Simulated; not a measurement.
An input:

```yaml
crystal:
  lattice:
    - [0.0, 1.5474358948, 1.5474358948]
    - [1.5474358948, 0.0, 1.5474358948]
    - [1.5474358948, 1.5474358948, 0.0]
  atoms:
    - { symbol: C, position: [0.0, 0.0, 0.0] }
hamiltonian:
  xc: lda
  pseudopotentials:
    kind: paw
    paw:
      C: "pseudopotentials/C.paw"
basis:
  ecutwfc: 420
  fft_grid_basis: typed
kpoints:
  mp_grid: { grid: [20, 20, 20], shift: [0, 0, 0] }
magnetization:
  spin_polarized: false
scf:
  occupations: { method: fermi_dirac, width: 0.1 }
  lower_state_search: "off"
output:
  stress: true
```

Terminal output

```
Warning: the record states the generating functional pbe (its physics header spells it `PBE`), which answers neither for hamiltonian.xc's functional nor for the lda family's — results may be inconsistent (PPs are generated against a specific XC)
Engine: dft, aarch64-unknown-linux-gnu
Pseudopotentials: kind: paw
Pseudopotential: C, paw, valence charge 4, recommended cutoff 420 eV (normal) 
Functional definition: SPW92
  exchange = slater_x
  correlation = pw_c
Crystal: 1 atoms, lattice volume = 7.411 Å³
Basis set: ecut = 420 eV, 137 PW (Γ)
Bands: 6, of which v1, the nominal top of the filled ones, is band 2 counted from 1 (1 counted from 0)
Symmetry: 48 space group operations
Space group: Fm-3m (ITA 225), of the structure as read, at distance tolerance 1.9e-5 Å
k-points: 256 of 8000
Non-local potential: C, projectors of the file, l = 0: 2, l = 1: 2, l = 2: 1
PAW form: soft (Blöchl's): semilocal exchange-correlation on the pseudo side does not see the compensation charge
PAW frozen core: C, regenerated for the run's functional, and the local potential with it (the file was generated under x = pbe(κ = 0.804, μ = 0.2195149727645171), c = pbe(β = 0.06672455060314922))
PAW one-centre angular grid: C, 110 points (default); XC on 64 Gauss nodes
Initial density: superposition of atomic densities (neutral atoms: chi_scale 0, normalization atom), corrected by the library's trained network
Initial wavefunctions: pseudopotential atomic-orbital guess
Functional: x = slater, c = lda
SCF iter   1: F=—  HF=-238.351096 eV  |F-HF|=—  |Δ(HF+E_count)|=         —  Δρ=2.37e-3  dr2=8.15e-5  ethr=1.77e-3  ⟨swp⟩=4.9  Hψ=11755  notcnv=0
SCF iter   2: F=—  HF=-238.350886 eV  |F-HF|=—  |Δ(HF+E_count)|=   2.11e-4  Δρ=1.45e-3  dr2=5.96e-5  ethr=2.04e-6  ⟨swp⟩=1.5  Hψ=3741  notcnv=0
SCF iter   3: F=—  HF=-238.350886 eV  |F-HF|=—  |Δ(HF+E_count)|=   1.24e-7  Δρ=4.48e-4  dr2=4.00e-6  ethr=1.49e-6  ⟨swp⟩=1.0  Hψ=1498  notcnv=0
SCF iter   4: F=—  HF=-238.350887 eV  |F-HF|=—  |Δ(HF+E_count)|=   1.41e-6  Δρ=1.04e-4  dr2=5.22e-7  ethr=1.00e-7  ⟨swp⟩=1.8  Hψ=1893  notcnv=0
SCF iter   5: F=—  HF=-238.350887 eV  |F-HF|=—  |Δ(HF+E_count)|=   1.83e-7  Δρ=4.75e-5  dr2=1.09e-7  ethr=1.30e-8  ⟨swp⟩=1.1  Hψ=1531  notcnv=0
SCF iter   6: F=-238.350887 eV  HF=-238.350887 eV  |F-HF|=8.18e-9  |Δ(HF+E_count)|=   4.26e-8  Δρ=1.69e-5  dr2=1.38e-8  ethr=2.50e-9  ⟨swp⟩=3.0  Hψ=3285  notcnv=0
SCF 1 converged in 6 iterations: F = -238.350887 eV  dr2 = 1.38e-8
SCF converged after 6 iterations
Free energy (F): -238.350887 eV
Harris-Foulkes:  -238.350887 eV  (|F-HF|=8.18e-9)
Internal energy: -238.338019 eV  (E = F + TS)
E sigma→0 (E₀):  -238.344453 eV
Entropy (-TS):   -0.012868 eV (-12.868 meV/atom)
Fermi energy:    9.941254 eV
--- Per-component energies (eV) ---
  E_band       = 11.867350
  E_kinetic    = 76.824981
  E_local      = -44.708234  (includes V_loc(G=0)·N_el)
  E_nonlocal   = 29.466178
  E_hartree    = 5.715202
  E_xc         = -45.697507
  E_vxc        = -56.633410  (∫ρ·V_xc dr)
  E_paw        = -89.343965  (= ΣΔE_a)
  E_vpaw       = -4.512096  (= ΣTr[D̂ρ^β])
  E_aug_tail   = 0.000001  (compensation charges beyond the density's cutoff)
  E_ewald      = -170.657508
  E_core_change = 0.062833  (= ΣΔE_core)
  E_smearing   = -0.012868  (= −TS)
  E_closure    = -0.000000  (closes the sum)
  Σ components = -238.350887   (vs F -238.350887, Δ=0.00e0)
--- Stress (GPa, compression-positive) ---
      -12.142926       0.000000      -0.000000
        0.000000     -12.142926       0.000000
        0.000000       0.000000     -12.142926
  P = ⅓ Tr σ = -12.1429 GPa (-121.429 kbar)
```

Time and hardware: the run behind this needed 0.8 s (wall time) on 2 threads of Arm Neoverse N1. The host was shared, and the program was a development build.
